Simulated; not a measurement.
Theory: DFT PBE, scalar-relativistic, plane waves, PAW. Several structures of In2TeBr4 were relaxed, and the powder pattern of one of them was computed from 10° to 70° in 2θ (λ = 1.5406 Å; lines under 1 % are left out).

Cu Kα1 powder pattern (kinematic, no thermal factors).
2θ (°) (relative intensity): 12.75 (100), 15.59 (10), 16.47 (18), 19.46 (23), 21.50 (7), 22.71 (28), 23.94 (6), 25.08 (69), 25.65 (11), 26.67 (86), 26.95 (7), 27.21 (34), 28.00 (2), 29.16 (1), 29.37 (15), 31.44 (24), 31.48 (7), 31.48 (36), 32.40 (64), 32.81 (21), 33.30 (11), 33.71 (30), 34.74 (5), 35.58 (5), 36.69 (8), 38.22 (6), 38.41 (1), 38.45 (28), 38.90 (5), 39.51 (9), 39.57 (1), 39.62 (2), 39.99 (58), 40.52 (3), 40.75 (4), 40.95 (3), 42.41 (5), 42.79 (7), 43.82 (35), 44.27 (2), 44.88 (2), 44.90 (20), 45.42 (33), 45.52 (21), 45.82 (8), 46.33 (6), 46.38 (7), 46.53 (2), 46.71 (26), 46.78 (1), 47.12 (2), 48.03 (5), 48.03 (6), 48.36 (4), 48.38 (17), 49.91 (6), 49.99 (1), 50.54 (2), 50.91 (2), 51.03 (1), 51.47 (3), 51.66 (2), 52.20 (2), 52.58 (1), 52.72 (9), 53.13 (2), 53.63 (5), 54.34 (1), 54.89 (2), 54.92 (9), 54.95 (15), 55.02 (5), 55.81 (9), 55.99 (1), 56.13 (5), 57.45 (2), 57.58 (6), 57.88 (1), 58.38 (4), 58.46 (2), 59.11 (5), 59.52 (3), 59.82 (1), 60.02 (3), 60.27 (7), 60.46 (5), 60.54 (1), 61.20 (2), 61.37 (2), 61.52 (2), 62.48 (2), 62.62 (3), 62.91 (4), 63.03 (4), 63.06 (1), 63.36 (7), 64.54 (13), 65.62 (4), 65.70 (5), 66.15 (7), 67.02 (3), 67.09 (1), 67.42 (4), 68.79 (2), 69.38 (2), 69.58 (4), 69.63 (1), 69.92 (2), 69.93 (3)

Task: Which structure gives it?
A.

```
In Te Br
1.0
     0.00000    4.29949    7.66465
     4.00021    0.00000    7.66465
     4.00021    4.29949    0.00000
In Te Br
2 1 4
Direct
  0.50000 0.00000 0.00000
  0.00000 0.50000 0.50000
  0.50000 0.50000 0.50000
  0.61438 0.12615 0.38562
  0.87385 0.38562 0.12615
  0.38562 0.87385 0.61438
  0.12615 0.61438 0.87385
```

B.

```
In Te Br
1.0
     7.78939    0.00000    0.00000
     0.00000    7.78939    0.00000
     0.00000    0.00000    4.41118
In Te Br
2 1 4
Cartesian
  0.0000 3.8947 2.2056
  3.8947 0.0000 2.2056
  0.0000 0.0000 0.0000
  1.9679 1.9679 0.0000
  5.8214 1.9679 0.0000
  5.8214 5.8214 0.0000
  1.9679 5.8214 0.0000
```

C.

```
In Te Br
1.0
     6.95087    0.00000    0.00000
     0.00000    4.12884    0.00000
    -0.51656    0.00000    9.11518
In Te Br
2 1 4
Direct
  0.56071 0.50000 0.47267
  0.90367 0.00000 0.93665
  0.56797 0.50000 0.97650
  0.79898 0.50000 0.24524
  0.35085 0.50000 0.71643
  0.34047 0.00000 0.35103
  0.79678 0.00000 0.59910
```

Result: C. Its strongest line, at 2θ = 12.75°, has d = λ/(2 sin θ) = 6.940 Å and is the (1 0 0) reflection of the conventional Pm cell with a = 6.951 Å, b = 4.129 Å, c = 9.130 Å, β = 93.2°. The others have their strongest lines at 32.3° (A); 32.5° (B).

The cells needn't be stable.
